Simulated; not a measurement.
Theory: DFT PBE, scalar-relativistic, plane waves, PAW. All cells share a 420 eV cutoff and Γ-centred k meshes spaced about 0.3 Å⁻¹ or finer (0.25 for metals, 2π included). No spin polarisation.

All energies are static (0 K, no zero-point motion).

Compare these two cells of Ta5Si, each relaxed at this level.

A.

```
CELL_PARAMETERS angstrom
3.37167 0.00000 0.00000
0.00000 3.37167 0.00000
0.00000 0.00000 9.17216
ATOMIC_POSITIONS crystal
Ta 0.50000 0.50000 0.15092
Ta 0.00000 0.00000 0.32058
Ta 0.50000 0.50000 0.84908
Ta 0.00000 0.00000 0.67942
Ta 0.50000 0.50000 0.50000
Si 0.00000 0.00000 0.00000
```

B.

```
CELL_PARAMETERS angstrom
-3.18717 3.18717 2.63465
3.18717 -3.18717 2.63465
3.18717 3.18717 -2.63465
ATOMIC_POSITIONS crystal
Ta 0.50000 0.50000 0.00000
Ta 0.91070 0.41070 0.82140
Ta 0.41070 0.58930 0.50000
Ta 0.58930 0.08930 0.17860
Ta 0.08930 0.91070 0.50000
Si 0.00000 0.00000 0.00000
```

Problem. Which would you expect to be lower, and how large is the difference?

Solution. A is lower, by 173 meV/atom. A has space group P4/mmm (No. 123), 17.4 Å³/atom and no gap on its mesh; B has space group I422 (No. 97), 17.8 Å³/atom and no gap. Counting Ta atoms around Si (those within 1.25 times the shortest such distance or 1.15 times the sum of covalent radii), A and B both have Si 10. Both come from trial cells of a structure search.

Spin–orbit coupling, which can matter for Ta, is left out. With atoms moved at random, A came back. B had no clear such test and can be a saddle point.

Wall time of the runs, where recorded: PBE cell relaxation (2 runs, 6 atoms), 64 to 79 s each on one thread; PBE phonon run, 5.3 min on 3 threads. They ran on Intel Xeon Platinum 8488C (Sapphire Rapids). Launch command of the longest: `dft run input.yaml --threads 3 --pin off --max-ram 7680MiB --backend cpu --events-out ev --progress --plain --runs-dir out`. This isn't a like-for-like benchmark. The hosts were shared with other jobs. The program was a development build.
